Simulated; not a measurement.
**Eu8Pt15: a single-point run**

Aim: a sound single-point run of Eu8Pt15. The structure is shown as the input types it.

Program: an electronic-structure code. Level of theory: Kohn-Sham DFT, with the functional, basis and potentials that each input names. These are calculated values, not measurements.

2 further runs of the same task are left out: 2 set aside as unsound or not needed.

### Step 1. The system as given

Symmetry: R-3m, No. 166, trigonal system. The conventional cell has a = 11.020 Å, b = 11.020 Å, c = 13.497 Å, α = 90.00°, β = 90.00°, γ = 120.00°. Eu (site symmetry 3m) has 12 Pt at 3.21 to 3.24 Å and 4 Eu at 3.34 to 3.40 Å as nearest neighbours. Eu (site symmetry m) has 11 Pt at 3.21 to 3.25 Å and 4 Eu at 3.35 to 3.40 Å as nearest neighbours. Pt (site symmetry 2/m) is surrounded by 6 Pt at 2.76 Å. Pt (site symmetry m) is surrounded by 5 Pt at 2.70 to 2.77 Å. Around Pt (site symmetry 2) lie 6 Pt at 2.76 to 2.78 Å.

Coordinates:

```xyz
23
Lattice="7.7923 0.0000 0.0000 0.0000 -7.7923 0.0000 0.0000 0.0000 -7.7923" Properties=species:S:1:pos:R:3 pbc="T T T"
Eu    5.8330   -5.8555   -5.8555
Eu    1.9360   -1.9602   -5.8271
Eu    1.9360   -5.8271   -1.9602
Eu    5.8614   -1.9602   -1.9602
Eu    3.9074    0.0112    0.0112
Eu    0.0121   -3.8840   -0.0172
Eu    0.0121   -0.0172   -3.8840
Eu    3.8790   -3.8840   -3.8840
Pt    4.8702   -6.8183   -2.9221
Pt    4.8702   -2.9221   -6.8183
Pt    0.9740   -6.8183   -6.8183
Pt    1.0120   -0.9768   -0.9768
Pt    4.8702   -4.8558   -0.9884
Pt    4.8702   -0.9884   -4.8558
Pt    0.9361   -4.8675   -4.8675
Pt    2.9194   -2.8842   -0.9768
Pt    6.8326   -6.8183   -0.9884
Pt    6.8210   -2.9600   -4.8675
Pt    2.9078   -6.8183   -4.8558
Pt    2.9194   -0.9768   -2.8842
Pt    6.8210   -4.8675   -2.9600
Pt    6.8326   -0.9884   -6.8183
Pt    2.9078   -4.8558   -6.8183
```

### Step 2. Input and run

Input file input.yaml:

```yaml
crystal:
  lattice:
    - [7.7923088986, 0.0, 0.0]
    - [0.0, -7.7923088986, 0.0]
    - [0.0, 0.0, -7.7923088986]
  atoms:
    - { symbol: Eu, position: [0.748558749, 0.751441251, 0.751441251], spin: 7.41 }
    - { symbol: Eu, position: [0.2484441262, 0.2515558738, 0.7477977977], spin: 7.41 }
    - { symbol: Eu, position: [0.2484441262, 0.7477977977, 0.2515558738], spin: 7.41 }
    - { symbol: Eu, position: [0.7522022023, 0.2515558738, 0.2515558738], spin: 7.41 }
    - { symbol: Eu, position: [0.501441251, -0.001441251, -0.001441251], spin: 7.41 }
    - { symbol: Eu, position: [0.0015558738, 0.4984441262, 0.0022022023], spin: 7.41 }
    - { symbol: Eu, position: [0.0015558738, 0.0022022023, 0.4984441262], spin: 7.41 }
    - { symbol: Eu, position: [0.4977977977, 0.4984441262, 0.4984441262], spin: 7.41 }
    - { symbol: Pt, position: [0.625, 0.875, 0.375] }
    - { symbol: Pt, position: [0.625, 0.375, 0.875] }
    - { symbol: Pt, position: [0.125, 0.875, 0.875] }
    - { symbol: Pt, position: [0.1298675634, 0.1253501439, 0.1253501439] }
    - { symbol: Pt, position: [0.625, 0.6231576711, 0.1268423289] }
    - { symbol: Pt, position: [0.625, 0.1268423289, 0.6231576711] }
    - { symbol: Pt, position: [0.1201324366, 0.6246498561, 0.6246498561] }
    - { symbol: Pt, position: [0.3746498561, 0.3701324366, 0.1253501439] }
    - { symbol: Pt, position: [0.8768423289, 0.875, 0.1268423289] }
    - { symbol: Pt, position: [0.8753501439, 0.3798675634, 0.6246498561] }
    - { symbol: Pt, position: [0.3731576711, 0.875, 0.6231576711] }
    - { symbol: Pt, position: [0.3746498561, 0.1253501439, 0.3701324366] }
    - { symbol: Pt, position: [0.8753501439, 0.6246498561, 0.3798675634] }
    - { symbol: Pt, position: [0.8768423289, 0.1268423289, 0.875] }
    - { symbol: Pt, position: [0.3731576711, 0.6231576711, 0.875] }
basis:
  ecutwfc: 420
  xc_grid: 2
kpoints:
  mp_grid: { grid: [3, 3, 3], shift: [0.0, 0.0, 0.0] }
hamiltonian:
  xc: pbe96
scf:
  occupations: { method: gaussian, width: 0.05 }
  lower_state_search: "off"
  max_iter: 50
output:
  forces: true
  eigenvalues: true
magnetization:
  spin_polarized: true
```

On the command line:

```bash
$ dft run input.yaml --threads 8 --pin off --max-ram 14336MiB --backend cpu --events-out ev --progress --plain --runs-dir out
```

The log of the run:

```text
Error: YAML parse error: error: line 36 column 7: hamiltonian.xc: unknown variant `pbe96`, expected one of `lda`, `lda-pw`, `pw92`, `pbe`, `pbesol`, `rpbe`, `revpbe`, `blyp`, `pbe0`, `revpbe0`, `b3lyp`, `b3lyp5`, `hse06`, `wpbeh`, `hiss`, `lc_wpbe`, `cam_b3lyp`, `hf`, `r2scan`, `r2scanh`, `r2scan0`, `r2scan50`
  --> <input>:36:7
   |
34 |   mp_grid: { grid: [3, 3, 3], shift: [0.0, 0.0, 0.0] }
35 | hamiltonian:
36 |   xc: pbe96
   |       ^ hamiltonian.xc: unknown variant `pbe96`, expected one of `lda`, `lda-pw`, `pw92`, `pbe`, `pbesol`, `rpbe`, `revpbe`, `blyp`, `pbe0`, `revpbe0`, `b3lyp`, `b3lyp5`, `hse06`, `wpbeh`, `hiss`, `lc_wpbe`, `cam_b3lyp`, `hf`, `r2scan`, `r2scanh`, `r2scan0`, `r2scan50`
37 | scf:
38 |   occupations: { method: gaussian, width: 0.05 }
   |
```

It took 0.02 s on 8 threads of Arm Neoverse V1, shared host; peak memory 0.021 GiB.

### Step 3. Diagnosis

The program refused the input before any cycle. The line that matters: «line 36 column 7: hamiltonian.xc: unknown variant `pbe96`, expected one of `lda`, `lda-pw`, `pw92`, `pbe`, `pbesol`, `rpbe`, `revpbe`, `blyp`, ...»

In the input, hamiltonian.xc is pbe96. The method's name matches nothing in the program's list.

What to do: name a functional from the program's list.

### Step 4. Outcome

| quantity | value |
| --- | --- |
| ending | refused |
| cause | unknown functional or method |

**Reading.** Nothing from this run should be quoted.
